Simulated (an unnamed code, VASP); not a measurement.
# Cross-check of Al95N95O (V_Al-O_N) between VASP and the unnamed code

One calculation is typed for both programs; each brings its own data sets. How far apart do they land? The cell is taken from a series of runs on this material, whose earlier steps may have relaxed, scaled, displaced or heated it; both programs get it as it stands.

Main program and level: unnamed code; plane waves, with VASP 6.6.1 beside it; PBE.

### 1. Starting point

The cell holds 191 atoms: 95 Al, 95 N and 1 O. Its edges and angles: a = 12.521 Å, b = 12.521 Å, c = 15.054 Å, α = 90.0°, β = 90.0°, γ = 120.0°. It derives from AlN (AlN (P6_3mc)). Nearest the centre at fractional (0.417, 0.333, 0.499): N127 at 2.08 Å, N151 at 2.08 Å, N128 at 2.12 Å, O191 at 2.20 Å, Al32 at 3.06 Å, Al55 at 3.06 Å, Al33 at 3.07 Å, Al57 at 3.07 Å. The cell carries charge −1.

### 2. The unnamed code: single point, PBE

The unnamed code runs on its default PAW (the set named soft_2) files.

A single point takes one fixed geometry, so differences don't come from the geometry; what else differs is listed under the comparison.

Contents of input.yaml:

```yaml
crystal:
  lattice:
    - [12.52090485, 0.0, 0.0]
    - [-6.26045242, 10.84342168, 0.0]
    - [0.0, 0.0, 15.05394124]
  atoms:
    - { symbol: Al, position: [0.16679692381, 0.08344406145, 0.16553624997] }
    - { symbol: Al, position: [0.08397676768, 0.16744020745, 0.33204623472] }
    - { symbol: "N", position: [0.08328602019, 0.16656789277, 0.12614689036] }
    - { symbol: "N", position: [0.16649242027, 0.08307337764, 0.29287040692] }
    - { symbol: Al, position: [0.16591237609, 0.08192747651, 0.49871294589] }
    - { symbol: Al, position: [0.08472720459, 0.16749179702, 0.66546947202] }
    - { symbol: "N", position: [0.08494043688, 0.16650043401, 0.45939062295] }
    - { symbol: "N", position: [0.16794864031, 0.08368669663, 0.62500763922] }
    - { symbol: Al, position: [0.16683960119, 0.08331799618, 0.83283681795] }
    - { symbol: Al, position: [0.0834076325, 0.16688149328, 0.99905961582] }
    - { symbol: "N", position: [0.08369529948, 0.16665475255, 0.79297987218] }
    - { symbol: "N", position: [0.16637162441, 0.08319587015, 0.96005480649] }
    - { symbol: Al, position: [0.16721510145, 0.33362394421, 0.1654548612] }
    - { symbol: Al, position: [0.08403961687, 0.4162655966, 0.33294792726] }
    - { symbol: "N", position: [0.08343757208, 0.41685975815, 0.12612218978] }
    - { symbol: "N", position: [0.16666232814, 0.33301229097, 0.29187671549] }
    - { symbol: Al, position: [0.16901882876, 0.33366261675, 0.50004475272] }
    - { symbol: Al, position: [0.08369192715, 0.41675768923, 0.6657856451] }
    - { symbol: "N", position: [0.08220471349, 0.4159554547, 0.4600057541] }
    - { symbol: "N", position: [0.16617026242, 0.33341453214, 0.62705340292] }
    - { symbol: Al, position: [0.16705982258, 0.33394316956, 0.83220618937] }
    - { symbol: Al, position: [0.08350851383, 0.41683886887, 0.99900578198] }
    - { symbol: "N", position: [0.08318920405, 0.41699627064, 0.79322447332] }
    - { symbol: "N", position: [0.16636129009, 0.33325253698, 0.95970675991] }
    - { symbol: Al, position: [0.16690737959, 0.58328326871, 0.16608914258] }
    - { symbol: Al, position: [0.08305780251, 0.66600277671, 0.33287438094] }
    - { symbol: "N", position: [0.08336515895, 0.6666158635, 0.12650687545] }
    - { symbol: "N", position: [0.16697589011, 0.58321009649, 0.29325339935] }
    - { symbol: Al, position: [0.16747362776, 0.58293092985, 0.49893159716] }
    - { symbol: Al, position: [0.08335094272, 0.66657736203, 0.6654837101] }
    - { symbol: "N", position: [0.08301578836, 0.6659369021, 0.45992375688] }
    - { symbol: "N", position: [0.16689786001, 0.5835287696, 0.62648334112] }
    - { symbol: Al, position: [0.16687184125, 0.58363231725, 0.83226119067] }
    - { symbol: Al, position: [0.08343107061, 0.66674066555, 0.99918875422] }
    - { symbol: "N", position: [0.08358019152, 0.66703889178, 0.7929523388] }
    - { symbol: "N", position: [0.16676174083, 0.58358088342, 0.95960810138] }
    - { symbol: Al, position: [0.16663994562, 0.83316700645, 0.16610048002] }
    - { symbol: Al, position: [0.08290916457, 0.91617892814, 0.33269698972] }
    - { symbol: "N", position: [0.08333401083, 0.91649444329, 0.12650373619] }
    - { symbol: "N", position: [0.16656613049, 0.83302439797, 0.29326508542] }
    - { symbol: Al, position: [0.16630403025, 0.83249944707, 0.49886821246] }
    - { symbol: Al, position: [0.08403420514, 0.91727991708, 0.66541478677] }
    - { symbol: "N", position: [0.08245101298, 0.91561379024, 0.45981220808] }
    - { symbol: "N", position: [0.16670943071, 0.833300595, 0.62626249092] }
    - { symbol: Al, position: [0.16688688115, 0.83365584874, 0.83219577454] }
    - { symbol: Al, position: [0.0834446119, 0.91676944221, 0.99928682962] }
    - { symbol: "N", position: [0.08354922632, 0.91696468955, 0.79283546368] }
    - { symbol: "N", position: [0.1668016141, 0.83348950096, 0.95965737605] }
    - { symbol: Al, position: [0.41675368816, 0.08344075368, 0.16553752786] }
    - { symbol: Al, position: [0.33306845223, 0.16603856566, 0.33169035157] }
    - { symbol: "N", position: [0.33336367022, 0.16661657109, 0.12583822017] }
    - { symbol: "N", position: [0.41668860147, 0.08307553006, 0.2928722703] }
    - { symbol: Al, position: [0.41610869584, 0.08190425395, 0.4987217277] }
    - { symbol: Al, position: [0.33473851769, 0.16934058529, 0.66596694162] }
    - { symbol: O, position: [0.32039110298, 0.14065853878, 0.45247200876] }
    - { symbol: "N", position: [0.41586292582, 0.08367349496, 0.62501334801] }
    - { symbol: Al, position: [0.41659487241, 0.08331333891, 0.83284433287] }
    - { symbol: Al, position: [0.3338051754, 0.16749556904, 0.99824914379] }
    - { symbol: "N", position: [0.33231923175, 0.16451397169, 0.79439308399] }
    - { symbol: "N", position: [0.41694015788, 0.08319454505, 0.96006033265] }
    - { symbol: Al, position: [0.4166642253, 0.33323331628, 0.1661543657] }
    - { symbol: Al, position: [0.33434487027, 0.41668055437, 0.33442558421] }
[... 13 lines left out ...]
    - { symbol: "N", position: [0.4175370231, 0.5837326551, 0.29172521756] }
    - { symbol: Al, position: [0.41746748815, 0.58294750744, 0.4996075741] }
    - { symbol: Al, position: [0.33376576945, 0.66706510211, 0.66568573412] }
    - { symbol: "N", position: [0.33417080753, 0.66873020074, 0.46007025833] }
    - { symbol: "N", position: [0.41744682705, 0.5850542357, 0.62699065399] }
    - { symbol: Al, position: [0.41664107281, 0.58379896855, 0.83222978673] }
    - { symbol: Al, position: [0.33348682094, 0.66684689086, 0.99898275676] }
    - { symbol: "N", position: [0.33342039081, 0.66754107919, 0.79316541798] }
    - { symbol: "N", position: [0.41699995985, 0.58404018875, 0.95967619832] }
    - { symbol: Al, position: [0.41674741804, 0.83312411855, 0.16594707249] }
    - { symbol: Al, position: [0.33337818436, 0.9161755742, 0.33269708886] }
    - { symbol: "N", position: [0.3332728098, 0.91649407551, 0.12650256823] }
    - { symbol: "N", position: [0.41684268856, 0.83317630208, 0.29294283852] }
    - { symbol: Al, position: [0.41703769373, 0.83349894552, 0.49937958951] }
    - { symbol: Al, position: [0.3333609914, 0.91726809382, 0.66542082865] }
    - { symbol: "N", position: [0.33326825692, 0.91561330321, 0.45981206469] }
    - { symbol: "N", position: [0.41704799322, 0.83421240331, 0.62672432185] }
    - { symbol: Al, position: [0.41681543084, 0.83375143872, 0.83224664856] }
    - { symbol: Al, position: [0.33343999335, 0.91676471096, 0.99928590434] }
    - { symbol: "N", position: [0.33353537023, 0.91696135075, 0.79284021925] }
    - { symbol: "N", position: [0.41685037931, 0.83369207004, 0.95964407145] }
    - { symbol: Al, position: [0.66678772152, 0.0835271134, 0.16588945357] }
    - { symbol: Al, position: [0.58356415379, 0.16743311721, 0.33204344979] }
    - { symbol: "N", position: [0.58339417211, 0.16656841483, 0.12615525487] }
    - { symbol: "N", position: [0.66679506149, 0.0835118969, 0.29308725679] }
    - { symbol: Al, position: [0.666370768, 0.08385240769, 0.49906744027] }
    - { symbol: Al, position: [0.58287737074, 0.16747643169, 0.66549215364] }
    - { symbol: "N", position: [0.58165891777, 0.16650006728, 0.45939648032] }
    - { symbol: "N", position: [0.66663583356, 0.08390506846, 0.62639849859] }
    - { symbol: Al, position: [0.66675310056, 0.08373979184, 0.83227564658] }
    - { symbol: Al, position: [0.58359065303, 0.1668771389, 0.99906567116] }
    - { symbol: "N", position: [0.58308149245, 0.16665686456, 0.79299376212] }
    - { symbol: "N", position: [0.66692012103, 0.08357500376, 0.95960147819] }
    - { symbol: Al, position: [0.66652202258, 0.33362340891, 0.16545189056] }
    - { symbol: Al, position: [0.58239372513, 0.41666185321, 0.33434931918] }
    - { symbol: "N", position: [0.58300546975, 0.41658592435, 0.12546308511] }
    - { symbol: "N", position: [0.66644951197, 0.3330210422, 0.291890616] }
    - { symbol: Al, position: [0.66477851057, 0.33358658561, 0.50010241137] }
    - { symbol: Al, position: [0.58208341356, 0.41673035204, 0.66437403929] }
    - { symbol: "N", position: [0.59951502511, 0.42549583157, 0.45645917298] }
    - { symbol: "N", position: [0.66738027981, 0.33341055567, 0.62707479164] }
    - { symbol: Al, position: [0.66702161426, 0.33394388418, 0.83222836249] }
    - { symbol: Al, position: [0.58289921112, 0.41663269281, 0.99795997482] }
    - { symbol: "N", position: [0.58614199297, 0.41840622335, 0.79399875342] }
    - { symbol: "N", position: [0.66701273126, 0.33325130952, 0.95972419174] }
    - { symbol: Al, position: [0.66640533048, 0.58326030189, 0.16535490628] }
    - { symbol: Al, position: [0.58328311857, 0.66647286062, 0.33255898908] }
    - { symbol: "N", position: [0.58365204506, 0.66719003027, 0.12561803149] }
    - { symbol: "N", position: [0.66630074693, 0.58372168654, 0.29173752447] }
    - { symbol: Al, position: [0.66559838072, 0.5830436939, 0.49965365678] }
    - { symbol: Al, position: [0.58348468199, 0.66686855079, 0.6658965345] }
    - { symbol: "N", position: [0.58432743982, 0.66855901812, 0.45964866493] }
    - { symbol: "N", position: [0.6677352175, 0.5850611515, 0.62700496257] }
    - { symbol: Al, position: [0.66729176605, 0.58381531744, 0.83224661504] }
    - { symbol: Al, position: [0.58360500627, 0.66709806333, 0.99870234269] }
    - { symbol: "N", position: [0.58377460444, 0.66742356784, 0.79342452485] }
    - { symbol: "N", position: [0.66716260587, 0.58404530905, 0.95968816717] }
    - { symbol: Al, position: [0.6667108605, 0.83331083985, 0.16582255662] }
    - { symbol: Al, position: [0.5834368158, 0.91673512577, 0.33259057634] }
    - { symbol: "N", position: [0.58346051217, 0.91687168652, 0.12627926719] }
    - { symbol: "N", position: [0.66697630829, 0.83384108495, 0.292908986] }
    - { symbol: Al, position: [0.66701055362, 0.83392500738, 0.49921813664] }
    - { symbol: Al, position: [0.58358777484, 0.91720523899, 0.6657547934] }
    - { symbol: "N", position: [0.58378130754, 0.91752507959, 0.45979369701] }
    - { symbol: "N", position: [0.66721385038, 0.83431034936, 0.62663311661] }
    - { symbol: Al, position: [0.66694000708, 0.83376000604, 0.83232639353] }
    - { symbol: Al, position: [0.58351415668, 0.9169524715, 0.99904746768] }
    - { symbol: "N", position: [0.58359658225, 0.9171549103, 0.79310874961] }
    - { symbol: "N", position: [0.66705906336, 0.83400091892, 0.95957551203] }
    - { symbol: Al, position: [0.91685459041, 0.08352985851, 0.16588940346] }
    - { symbol: Al, position: [0.83358586079, 0.16706379271, 0.33252695048] }
    - { symbol: "N", position: [0.83346463189, 0.16681575385, 0.12632170894] }
    - { symbol: "N", position: [0.91682027074, 0.08350816026, 0.29308575875] }
    - { symbol: Al, position: [0.91760313565, 0.08386690795, 0.49906372078] }
    - { symbol: Al, position: [0.83355797659, 0.16699386248, 0.66569868526] }
    - { symbol: "N", position: [0.83332106238, 0.16654388916, 0.45984322349] }
    - { symbol: "N", position: [0.91738697996, 0.08390642522, 0.62639556856] }
    - { symbol: Al, position: [0.91711278333, 0.08374242493, 0.83226918643] }
    - { symbol: Al, position: [0.83352297834, 0.16692455699, 0.99906167432] }
    - { symbol: "N", position: [0.83347251079, 0.16682633971, 0.79306700168] }
    - { symbol: "N", position: [0.91677215879, 0.08357508832, 0.95959594195] }
    - { symbol: Al, position: [0.91688739308, 0.33365561735, 0.16598734341] }
    - { symbol: Al, position: [0.83233813961, 0.41626715187, 0.3329399497] }
    - { symbol: "N", position: [0.8335343328, 0.41685930742, 0.12613030283] }
    - { symbol: "N", position: [0.91682475158, 0.33355055145, 0.29300628204] }
    - { symbol: Al, position: [0.91662695373, 0.3331405934, 0.49966462676] }
    - { symbol: Al, position: [0.8332120402, 0.41676301641, 0.66580481131] }
    - { symbol: "N", position: [0.83382152216, 0.41595756781, 0.46000401111] }
    - { symbol: "N", position: [0.91678067858, 0.3334421496, 0.6268679927] }
    - { symbol: Al, position: [0.91689879502, 0.3336611359, 0.832336142] }
    - { symbol: Al, position: [0.83345482564, 0.41683895229, 0.99901208579] }
    - { symbol: "N", position: [0.83393929827, 0.41700005691, 0.79323645302] }
    - { symbol: "N", position: [0.91678987285, 0.3334594477, 0.95966498513] }
    - { symbol: Al, position: [0.91649554641, 0.58328633107, 0.16608920226] }
    - { symbol: Al, position: [0.83205719942, 0.66596111549, 0.33312658972] }
    - { symbol: "N", position: [0.83355576658, 0.66675151975, 0.1260859431] }
    - { symbol: "N", position: [0.91634300372, 0.58321008668, 0.29325606119] }
    - { symbol: Al, position: [0.91556797715, 0.5829326749, 0.49894012002] }
    - { symbol: Al, position: [0.83343526508, 0.66707986081, 0.66570105088] }
    - { symbol: "N", position: [0.83463676781, 0.66870151296, 0.46006707111] }
    - { symbol: "N", position: [0.91674655791, 0.58352823638, 0.62648768076] }
    - { symbol: Al, position: [0.91688848043, 0.58363714918, 0.83227089216] }
    - { symbol: Al, position: [0.83348232047, 0.66685359964, 0.99899092448] }
    - { symbol: "N", position: [0.83425171912, 0.66754875518, 0.79317244312] }
    - { symbol: "N", position: [0.91693640965, 0.5835814561, 0.95961689947] }
    - { symbol: Al, position: [0.91649137481, 0.83313032631, 0.16594872353] }
    - { symbol: Al, position: [0.83340494704, 0.91673813181, 0.33259312899] }
    - { symbol: "N", position: [0.83352382496, 0.9168727467, 0.12627921864] }
    - { symbol: "N", position: [0.91643953517, 0.83317375618, 0.29294605292] }
    - { symbol: Al, position: [0.91657113499, 0.83350581631, 0.49937555587] }
    - { symbol: Al, position: [0.83373616911, 0.91720802129, 0.66575186358] }
    - { symbol: "N", position: [0.83384472099, 0.9175216832, 0.45979633467] }
    - { symbol: "N", position: [0.91728660231, 0.83421519527, 0.62671982066] }
    - { symbol: Al, position: [0.91706309253, 0.83376173984, 0.83225024489] }
    - { symbol: Al, position: [0.83355631164, 0.91695640035, 0.99904805139] }
    - { symbol: "N", position: [0.83367900436, 0.9171546646, 0.79310590197] }
    - { symbol: "N", position: [0.91695957929, 0.83369429776, 0.95964602597] }
  host:
    repeats: [4, 4, 3]
    atoms:
      - { symbol: Al, position: [0.66666667, 0.33333333, 0.49722245] }
      - { symbol: Al, position: [0.33333333, 0.66666667, 0.99722245] }
      - { symbol: "N", position: [0.33333333, 0.66666667, 0.37877755] }
      - { symbol: "N", position: [0.66666667, 0.33333333, 0.87877755] }
total_charge: -1
basis:
  ecutwfc: 420
  xc_grid: 2
hamiltonian:
  xc: pbe
kpoints:
  mp_grid: { grid: [1, 1, 1] }
magnetization:
  spin_polarized: true
  initial_magnetization: 1
  spin_locking: { lock_magnetization: hard }
scf:
  occupations: { method: fermi_dirac, width: 0.01 }
  max_iter: 80
  n_extra_bands: 16
  lower_state_search: "off"
output:
  forces: true
checkpoint:
  read: "../exc.ground.qm1_M1.run"
  write: "../exc0_qm1_M1.ground.lm0.4.run"
  compress: false
  write_wavefunctions: false
  write_every: 100000
```

Run with:

```sh
> dft run input.yaml --threads 4 --pin off --max-ram 18841MiB --backend cpu --events-out ev --progress --plain --runs-dir out
```

Numbers of over 12 decimals in the logs are rounded to 6 here.

The program printed:

```text
Warning: the band count 400 (scf.n_extra_bands) hosts the net moment |M| = 1.0000 μB (N_el = 767) but caps the reachable moment at 2·n_bands − N_el = 33.0000 μB, below the 575 bands that the automatic rule leaves for it — a moment growing past the seed, or the majority channel's smearing tail, pins there with fewer empty majority states than that count leaves; raise or omit scf.n_extra_bands unless the cap is intended
Warning: checkpoint.read: the run can stay near the saved state's solution: 191 site(s) moved relative to the saved geometry (max |Δs| = 3.887e-3 fractional); the SCF starts from the saved state under `checkpoint.density_extrapolation: transplant`, in force with no word given; its orbitals are not used off its sites. A run without `checkpoint.read` takes nothing of the state. A lower free energy from it at the same positions (and U, V and field ramp, if any), with starting moments typed, shows a solution that this start missed, and an equal or higher one rules none out (checkpoint.read, Limitations, in the input reference)
scf.n_extra_bands = 16 over 384 filled bands (N_el = 767.0): the run solves 400 bands
Engine: dft, aarch64-unknown-linux-gnu
Pseudopotentials: kind: paw
Pseudopotential: Al, paw, valence charge 3, recommended cutoff 420 eV (normal), Al.paw
Pseudopotential: N, paw, valence charge 5, recommended cutoff 420 eV (normal), N.paw
Pseudopotential: O, paw, valence charge 6, recommended cutoff 420 eV (normal), O.paw
Functional definition: PBE
  parameter kappa = 0.804
  parameter beta = 0.066725
  exchange = pbe_x(kappa = kappa, mu = beta*pi^2/3)
  correlation = pbe_c(beta = beta)
Crystal: 191 atoms, lattice volume = 2043.865 Å³
Basis set: ecut = 420 eV, 39903 PW (Γ), exchange–correlation on 180×180×216 points (8 copies of the dense FFT grid, shifted against one another)
Bands: 400, of which v1, the nominal top of the filled ones, is band 384 counted from 1 (383 counted from 0)
Symmetry: 1 space group operations
Space group: P1 (ITA 1), of the structure as read, at distance tolerance 1.3e-4 Å
Magnetic group: BNS 1.1 (UNI 1), of the structure as read, at distance tolerance 1.3e-4 Å
k-points: 1
Non-local potential: Al, projectors of the file, l = 0: 2, l = 1: 2, l = 2: 1
Non-local potential: N, projectors of the file, l = 0: 2, l = 1: 2, l = 2: 1
Non-local potential: O, projectors of the file, l = 0: 2, l = 1: 2, l = 2: 1
PAW form: soft (Blöchl's): semilocal exchange-correlation on the pseudo side does not see the compensation charge
PAW one-centre angular grid: Al, 110 points (default); XC on 64 Gauss nodes
PAW one-centre angular grid: N, 110 points (default); XC on 64 Gauss nodes
PAW one-centre angular grid: O, 110 points (default); XC on 64 Gauss nodes
Initial density: read from a saved state, or passed on in memory by an earlier SCF of this step, an earlier step, the calling program or the single point that the run made first, carried with its atoms to this geometry
Starting moments: Σ|m| = 1 μB on 191 of 191 sites; this step starts from the density that it was given
Initial wavefunctions: pseudopotential atomic-orbital guess
Functional: x = pbe(κ = 0.804, μ = 0.219515), c = pbe(β = 0.066725)
iter 1 solved again at ethr=2.10e-4 eV; its pass at ethr=3.10e-3 eV (dr2=1.61e0 eV) is discarded
SCF iter   1: F=—  HF=-88358.361013 eV  |F-HF|=—  |Δ(HF+E_count)|=         —  Δρ=6.27e-3 (↑5.89e-4 ↓6.27e-3)  dr2=1.61e0  dr2_m=1.87e-1  M=1.000 μB ∫|m|=1.137 μB  β_m=0.30  ethr=2.10e-4  ⟨swp⟩=2.0  Hψ=4913  notcnv=0
preconditioner: auto → Resta (q_TF=auto, 2.317 Å⁻¹)  ε∞=5.9  [insulator: Δε(μ)=0.056 eV  Ē_g=10.241 eV  σ=0.010 eV  W_gap=0.89  n_scr=436 (ndim 8)  ℏωp=22.7 eV  f_vac=0.000  D(μ)=10.66/eV (n_scr^D=22)  ε∞_Penn≈5.9]
spin=Collinear: Resta preconditioning applied to the charge; magnetization (m = ρ↑ − ρ↓) channel mixes plain (no charge-response kernel on spin).
SCF iter   2: F=—  HF=-88358.453668 eV  |F-HF|=—  |Δ(HF+E_count)|=   9.27e-2  Δρ=4.39e-3 (↑1.27e-3 ↓4.39e-3)  dr2=9.49e-1  dr2_m=5.66e-2  M=1.000 μB ∫|m|=1.127 μB  β_m=0.24  ethr=2.09e-4  ⟨swp⟩=2.0  Hψ=1390  notcnv=0
SCF iter   3: F=—  HF=-88358.357581 eV  |F-HF|=—  |Δ(HF+E_count)|=   9.61e-2  Δρ=3.26e-3 (↑5.83e-4 ↓3.26e-3)  dr2=4.88e-1  dr2_m=4.00e-2  M=1.000 μB ∫|m|=1.121 μB  β_m=0.62  ethr=1.24e-4  ⟨swp⟩=2.0  Hψ=1494  notcnv=0
SCF iter   4: F=—  HF=-88358.338331 eV  |F-HF|=—  |Δ(HF+E_count)|=   1.92e-2  Δρ=4.68e-3 (↑2.02e-4 ↓4.68e-3)  dr2=8.92e-1  dr2_m=1.02e-1  M=1.000 μB ∫|m|=1.120 μB  β_m=0.48  ethr=6.37e-5  ⟨swp⟩=2.0  Hψ=1373  notcnv=0
SCF iter   5: F=—  HF=-88358.341161 eV  |F-HF|=—  |Δ(HF+E_count)|=   2.83e-3  Δρ=4.75e-3 (↑1.76e-4 ↓4.75e-3)  dr2=9.11e-1  dr2_m=1.05e-1  M=1.000 μB ∫|m|=1.126 μB  β_m=0.32  ethr=6.37e-5  ⟨swp⟩=1.5  Hψ=1025  notcnv=0  defer=3
[...]
atom  27  N      0.00029355     0.00138622     0.00025356
  atom  28  N      0.00113546     0.00787607    -0.00262898
  atom  29  Al    -0.01259994    -0.03907051    -0.00281886
  atom  30  Al    -0.00038581    -0.00417933     0.00241928
  atom  31  N      0.00061344     0.01781252    -0.00096344
  atom  32  N      0.00349574     0.00785504     0.00091304
  atom  33  Al     0.00239483    -0.00227507    -0.00266985
  atom  34  Al    -0.00008378     0.00013232    -0.00122255
  atom  35  N      0.00011766     0.00022692    -0.00019022
  atom  36  N     -0.00014186     0.00053037     0.00199657
  atom  37  Al     0.00002992    -0.00235036    -0.00318105
  atom  38  Al    -0.00118708    -0.00569004    -0.01192939
  atom  39  N      0.00132150     0.00200246     0.00532916
  atom  40  N      0.00010330     0.00550091     0.00454850
[...]
atom 187  N      0.00122393     0.00229441    -0.00923067
  atom 188  Al     0.00271591    -0.00031095    -0.00111079
  atom 189  Al     0.00129608     0.00075713    -0.00184514
  atom 190  N     -0.00181510    -0.00029742    -0.00175138
  atom 191  N     -0.00049511     0.00014000     0.00271721
  max |Σ_I F_I| component: 5.48e-4 eV/Å
```

The job ended after 68 s (4 threads of Arm Neoverse V2, shared host; peak memory 5.2 GiB).

In the SCF lines HF is the Harris–Foulkes energy and dr2 the Hartree energy of the density residual, in eV; the loop may stop once dr2 is under the threshold and the program's other checks hold. Hψ counts applications of the Hamiltonian.

[end of part 1 of 2]

[Lines on the potential files, build, host, timing and source positions are cut from VASP's logs without a mark.]

[Logs are printed without paths, hosts, clocks, repeated set-up lines and the standing remarks that a program may print on its own settings, such as how far it seeks lower states.]

[Hosts, paths, dates, database ids (printed as entryN), source tags and the programs' standing remarks are cut or masked in the printed files.]

[VASP runs that did not converge can be left out without a line of their own.]
